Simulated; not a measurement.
**Energy, volume and coordination in BSe**

All numbers below come from DFT PBE, scalar-relativistic, plane waves, PAW. Settings: cutoff 420 eV, Γ-centred meshes spaced at most about 0.3 Å⁻¹, and about 0.25 Å⁻¹ or finer for metals (2π included), Gaussian smearing. No spin polarisation.

All energies are static (0 K, no zero-point motion). Rows are sorted by volume; energies count from the lowest form computed. Coordination counts Se atoms around B (those within 1.25 times the shortest such distance or 1.15 times the sum of covalent radii; the shortest distance is added where it is long for a bond; a slash parts the counts of unlike sites). The table shows 7 of 10 forms computed.

| row | form | source | atoms | coordination | V (Å³/atom) | gap on mesh (eV) | ΔE (meV/atom) |
| --- | --- | --- | --- | --- | --- | --- | --- |
| 1 | P6_3/mmc | invented | 8 | B 6 | 13.2 | 0 | 292 |
| 2 | nickel arsenide type, P6_3/mmc | invented | 4 | B 6 | 13.4 | 0 | 344 |
| 3 | zinc blende type, F-43m | invented | 2 | B 4 | 15.5 | 0 | ? |
| 4 | I4/mcm | invented | 8 | B 4/8 from 3.0 Å | 16.7 | 0 | 226 |
| 5 | P6_3mc | invented | 4 | B 3 | 16.8 | 0 | 0 |
| 6 | Cmmm | invented | 2 | B 4 | 18.6 | 0 | 342 |
| 7 | anti-litharge type, P4/nmm | invented | 4 | B 4 | 21.9 | 0 | 6 |

The cell of row 3:

```cif
data_structure
_symmetry_space_group_name_H-M 'F-43m'
_symmetry_Int_Tables_number 216
_cell_length_a 4.9821
_cell_length_b 4.9821
_cell_length_c 4.9821
_cell_angle_alpha 90.000
_cell_angle_beta 90.000
_cell_angle_gamma 90.000
_cell_volume 123.66
loop_
_atom_site_label
_atom_site_type_symbol
_atom_site_symmetry_multiplicity
_atom_site_Wyckoff_symbol
_atom_site_fract_x
_atom_site_fract_y
_atom_site_fract_z
_atom_site_occupancy
B1 B 4 c 0.25000 0.25000 0.25000 1
Se1 Se 4 a 0.00000 0.00000 0.00000 1
```

Q: Estimate the missing energy, and say where the row ranks.

A: 228 meV/atom, which puts it level, within the accuracy, with row 4 and below row 1. Counting Se atoms around B, row 3 has B 4 and the lowest form (row 5) has B 3.

An observed structure of this formula, if there is one, may be missing.

For metals, differences of a few meV/atom aren't resolved. No dispersion correction is applied, so the spacing and binding between layers, chains or molecules are poorly described (P6_3mc, P4/nmm, Cmmm), and this can change margins and order among such cells. In F-43m, Cmmm an odd number of electrons in the primitive cell allows no gap without spin; a larger cell or a magnetic state could open one. Cells relaxed within their symmetry can be saddle points. Some types were kept out of the candidates beforehand, so the set may lack a known form.
